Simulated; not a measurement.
# Structure relaxation of ZnH₂

These are results of DFT PBE, scalar-relativistic, plane waves, PAW, not measurements. Cutoff 420 eV, Γ-centred k mesh, Gaussian smearing, no spin polarisation in the final step.

A relaxed cell is given with its space group left out.

```yaml
crystal:
  lattice:
    - [4.88939, 0.00000, 0.00000]
    - [-2.44470, 4.23434, 0.00000]
    - [0.00000, 0.00000, 5.31410]
  atoms:
    - { symbol: Zn, position: [0.46767, 0.00000, 0.66667] }
    - { symbol: Zn, position: [0.00000, 0.46767, 0.33333] }
    - { symbol: Zn, position: [0.53233, 0.53233, 0.00000] }
    - { symbol: H, position: [0.27664, 0.38580, 0.23790] }
    - { symbol: H, position: [0.61420, 0.89084, 0.90457] }
    - { symbol: H, position: [0.10916, 0.72336, 0.57123] }
    - { symbol: H, position: [0.38580, 0.27664, 0.76210] }
    - { symbol: H, position: [0.89084, 0.61420, 0.09543] }
    - { symbol: H, position: [0.72336, 0.10916, 0.42877] }
```

The zero of energy is the elements' standard structures at the same level (H₂ as a molecule); no fitted shifts are applied.

Problem. What space group does it have?

Solution. P3_221 (No. 154). Conventional cell: a = 4.889 Å, c = 5.314 Å. Zn is coordinated by 4 H at 1.67 Å; H has 2 Zn at 1.67 Å.

Problem. How far does it lie from the elements in energy?

Solution. 0.105 eV/atom.

Problem. Is it a metal?

Solution. No, the gap on the 6×6×4 mesh is 3.32 eV.

The final run used a 6×6×4 mesh on its 9-atom cell and 0.02 eV smearing. The cell came from a trial start, so ZnH₂ may not exist in this structure.

Cost: 3 runs of about 3.7 core-minutes in all, on Intel Xeon Platinum 8259CL (Skylake/Cascade Lake) (shared hosts).